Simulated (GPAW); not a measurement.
Runs of GPAW 26.7.0 on CuO. It takes space group P4/nmm (No. 129, tetragonal). Conventional cell: a = 3.175 Å, b = 3.175 Å, c = 4.650 Å, α = 90.00°, β = 90.00°, γ = 90.00°. Cu (site symmetry -4m2) is surrounded by 4 O at 2.02 Å and 4 Cu at 2.25 Å. O (site symmetry 4mm) has 4 Cu at 2.02 Å as nearest neighbours. The cell was built by a generator and needn't be a form met in nature.

| task | level | potentials or basis | U | cell | k mesh | eigensolver | optimizer | fmax | max steps | gap on the mesh (eV) | pressure (GPa) | largest force (eV/Å) |
| --- | --- | --- | --- | --- | --- | --- | --- | --- | --- | --- | --- | --- |
| single point | r2SCAN+U | GPAW PAW data sets (gpaw-data 1.2.1), pw | Cu d U = 1 eV | as given | 7 × 7 × 5 | - | - | - | - | none | 11.9 | 1.21 |
| single point | PBE | GPAW PAW data sets (gpaw-data 1.2.1), pw | - | as given | 8 × 8 × 6 | - | - | - | - | none | 18.6 | 0.66 |
| single point | r2SCAN+U | GPAW PAW data sets (gpaw-data 1.2.1), pw | Cu d U = 8 eV | as given | 7 × 7 × 5 | - | - | - | - | none | (b) | (a) |
| single point | TB-mBJ | GPAW PAW data sets for LDA (gpaw-data 1.2.1), pw | - | as given | 6 × 6 × 4 | - | - | - | - | none | - | - |
| relaxation of cell and atoms | OLYP+D3(BJ) | PAW data sets generated in the run's folder for this functional, pw | - | relaxed | 6 × 6 × 4 | davidson | FIRE | 0.02 eV/Å | 60 | none | 0.2 | - |

Alike in all rows: no spin polarisation; cutoff (eV) 800; smearing fermi-dirac 0.05 eV.

Q: Estimate the missing entries.

A: (a) 1.13; (b) 8.8.

Caveats: the run has no spin polarisation; with this Cu data set, volumes or pressures lay over 1.5 % or 2 GPa off other programs in two to four cells of ten (some runs); the PAW data sets were made with another functional, which shifts forces and pressure a little (some runs); semilocal functionals often make such compounds metallic where correlation or magnetic order opens a gap, which also shifts bond lengths (some runs); U without spin polarisation on a metal has little footing (some runs); a model potential gives levels but no total energy (some runs); the real-space grid changes only in steps as the cell moves (some runs).

A k mesh can miss the band edges.

A gap of «none» marks a metal or a gap under the smearing width.

Not every run made on this cell is shown here.

Wall time of the runs with 4 atoms in the input: PBE single point, 91 s; r2SCAN+U single point (2 runs), 2.6 to 2.7 min each; TB-mBJ single point, 5.5 min; OLYP+D3(BJ) cell relaxation, 13 min. They ran on one thread of Arm Neoverse V1 or Arm Neoverse V2. The times give a sense of scale, and aren't a controlled comparison. The hosts were shared, so the times are rough.
